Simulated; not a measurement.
Computed with DFT PBE+D3(BJ), scalar-relativistic, plane waves, PAW. All cells share a 420 eV cutoff and Γ-centred k meshes spaced at most about 0.3 Å⁻¹ (about 0.25 or finer for metals, 2π included). No spin polarisation in the final relaxations.

Temperature and zero-point effects are left out. All come from trial cells, and lower structures may exist.

Question: Order these relaxed structures of BC by energy, lowest first, with the energy over the lowest of them.
1.

```
CELL_PARAMETERS angstrom
2.71403 0.00000 0.00000
-1.35701 2.35042 0.00000
0.00000 0.00000 2.38161
ATOMIC_POSITIONS crystal
B 0.66667 0.33333 0.00000
C 0.00000 0.00000 0.00000
```

2.

```
CELL_PARAMETERS angstrom
2.70650 0.00000 0.00000
-1.35325 2.34390 0.00000
0.00000 0.00000 4.91525
ATOMIC_POSITIONS crystal
B 0.00000 0.00000 0.75000
B 0.00000 0.00000 0.25000
C 0.33333 0.66667 0.75000
C 0.66667 0.33333 0.25000
```

3.

```
CELL_PARAMETERS angstrom
2.37111 -1.37892 0.00000
2.37111 1.37892 0.00000
-1.61351 0.00000 4.62076
ATOMIC_POSITIONS crystal
B 0.68771 0.68771 0.81358
B 0.31229 0.31229 0.18642
C 0.36128 0.36128 0.82562
C 0.63872 0.63872 0.17438
```

Answer: 3 (0 meV/atom), 1 (145 meV/atom), 2 (291 meV/atom). Forms: 3 C2/m; 1 P-6m2; 2 P6_3/mmc. Counting C atoms around B (those within 1.25 times the shortest such distance or 1.15 times the sum of covalent radii, 1.27 where that leaves under three; a plus sign parts nearer from farther groups): cell 3 has B 3+1; cell 1 has B 3; cell 2 has B 3. Even the lowest lies +0.31 eV/atom against the elements.

In P-6m2 an odd number of electrons in the primitive cell allows no gap without spin; a larger cell or a magnetic state could open one. Cells relaxed within their symmetry can be saddle points. The C2/m cell of BC came from shaking the P6_3/mmc one. Some types were kept out of the candidates beforehand, so the set may lack a known form.

Cost: 3 of the runs behind this (PBE+D3(BJ) cell relaxation; inputs of 2 to 4 atoms) needed 91 s to 6.4 min of wall time each, on one thread of Intel Xeon at 2.5 GHz (Skylake/Cascade Lake). Launch command: `dft run input.yaml --threads 1 --pin off --max-ram 2560MiB --backend cpu --events-out ev --progress --plain --runs-dir out`. The hosts were shared, so the times are rough. The program was a development build.
